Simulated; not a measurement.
All cells: G0W0@PBE, full frequency by contour deformation, hard PAW set made for 700 eV, band sums completed; response cutoff 200 eV, empty bands to 110 eV before completion, primitive cells on a 4×4×4 mesh, no spin-orbit coupling. Band edges are those of the mesh. The build that completes the sums treats q → 0 its own way. The mesh is coarse, the sums aren't at the basis limit and many cells are compressed or hypothetical, so the values aren't those of the ambient crystals.

Question: Order these cells by the G0W0 correction to the gap between the Kohn-Sham band edges, largest first.
A.
```cif
data_structure
_symmetry_space_group_name_H-M 'P 1'
_symmetry_Int_Tables_number 1
_cell_length_a 3.8403
_cell_length_b 3.8403
_cell_length_c 3.8403
_cell_angle_alpha 60.000
_cell_angle_beta 60.000
_cell_angle_gamma 60.000
_cell_volume 40.05
loop_
_atom_site_label
_atom_site_type_symbol
_atom_site_fract_x
_atom_site_fract_y
_atom_site_fract_z
_atom_site_occupancy
Si1 Si 0.00000 0.00000 0.00000 1
Si2 Si 0.25000 0.25000 0.25000 1
```
B.
```
CELL_PARAMETERS angstrom
0.00000 2.03133 2.03133
2.03133 0.00000 2.03133
2.03133 2.03133 0.00000
ATOMIC_POSITIONS crystal
Mg 0.00000 0.00000 0.00000
O 0.50000 0.50000 0.50000
```
C.
```
Rh Li O
1.0
     1.45715    0.84129    4.56767
    -1.45715    0.84129    4.56767
     0.00000   -1.68257    4.56767
Rh Li O
1 1 2
Direct
  0.00000 0.00000 0.00000
  0.50000 0.50000 0.50000
  0.25000 0.25000 0.25000
  0.75000 0.75000 0.75000
```
D.
```
Al P
1.0
     0.00000    2.63445    2.63445
     2.63445    0.00000    2.63445
     2.63445    2.63445    0.00000
Al P
1 1
Direct
  0.00000 0.00000 0.00000
  0.25000 0.25000 0.25000
```
E.
```yaml
crystal:
  lattice:
    - [0.00000, 2.47040, 2.47040]
    - [2.47040, 0.00000, 2.47040]
    - [2.47040, 2.47040, 0.00000]
  atoms:
    - { symbol: Zr, position: [0.00000, 0.00000, 0.00000] }
    - { symbol: O, position: [0.25000, 0.25000, 0.25000] }
    - { symbol: O, position: [0.75000, 0.75000, 0.75000] }
```

Answer: B (3.11 eV), E (1.85 eV), C (1.42 eV), D (0.91 eV), A (0.58 eV).

This ran on a trial build of the method. Model cells at fixed atoms, which needn't be the relaxed known crystals. The mesh overscreens AlP, Si strongly, which shrinks the G0W0 correction.
